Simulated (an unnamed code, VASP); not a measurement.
**One calculation of PtS, two programs**

File INCAR:

```
ALGO = Normal
EDIFF = 1E-8
ENCUT = 520
GGA = PE
ISIF = 2
ISMEAR = -1
LASPH = T
LCHARG = F
LEFG = T
LREAL = F
LWAVE = F
NBANDS = 15
NELM = 80
PREC = Accurate
SIGMA = 0.03
```

The input KPOINTS:

```
k-points
0
Gamma
  12 12 12
```

POSCAR

```
PtS
1.0
    0.0000000000      2.6800728691      2.6800728691
    2.6800728691      0.0000000000      2.6800728691
    2.6800728691      2.6800728691      0.0000000000
Pt S
1 1
Direct
    0.0000000000      0.0000000000      0.0000000000
    0.2500000000      0.2500000000      0.2500000000
```

Input for the unnamed code:

```yaml
crystal:
  lattice:
    - [0.0, 2.6800728691, 2.6800728691]
    - [2.6800728691, 0.0, 2.6800728691]
    - [2.6800728691, 2.6800728691, 0.0]
  atoms:
    - { symbol: Pt, position: [0.0, 0.0, 0.0] }
    - { symbol: S, position: [0.25, 0.25, 0.25] }
kpoints:
  mp_grid: { grid: [12, 12, 12] }
scf:
  occupations: { method: fermi_dirac, width: 0.03 }
hamiltonian:
  xc: pbe
  pseudopotentials: { kind: paw }
output:
  forces: true
  stress: true
  eigenvalues: true
  efg: { contact_densities: true }
```

Change from the starting cell: volume scaled by 0.97, PAW files.

Alike in both runs: task electric field gradients; functional PBE; k mesh 12 × 12 × 12; occupations fermi-dirac, width 0.03 eV; no spin polarisation.

|  | VASP | unnamed code |
| --- | --- | --- |
| version | VASP 6.6.1 | unnamed code |
| potentials or method | VASP PAW PBE potentials, release 64 (Pt, S) | PAW with the unnamed code's default frozen-core files, scalar-relativistic |
| plane-wave cutoff (eV) | 520 | 420 |
| valence electrons in the cell | 16 | 24 |

The unnamed code gave:

```
pressure (GPa)                                                 : 3.8
Vzz of the field gradient on the site that differs most (V/Å²) : 0.0
```

Q: Estimate VASP's values.

A: Pressure (GPa): 3.7; Vzz of the field gradient on the site that differs most (V/Å²): 0.0.

The two sets of potentials don't hold the same shells in valence. The unnamed code warned: «gradients_without_spin_orbit».

The runs have no spin-orbit coupling, so splittings on Pt are missing.
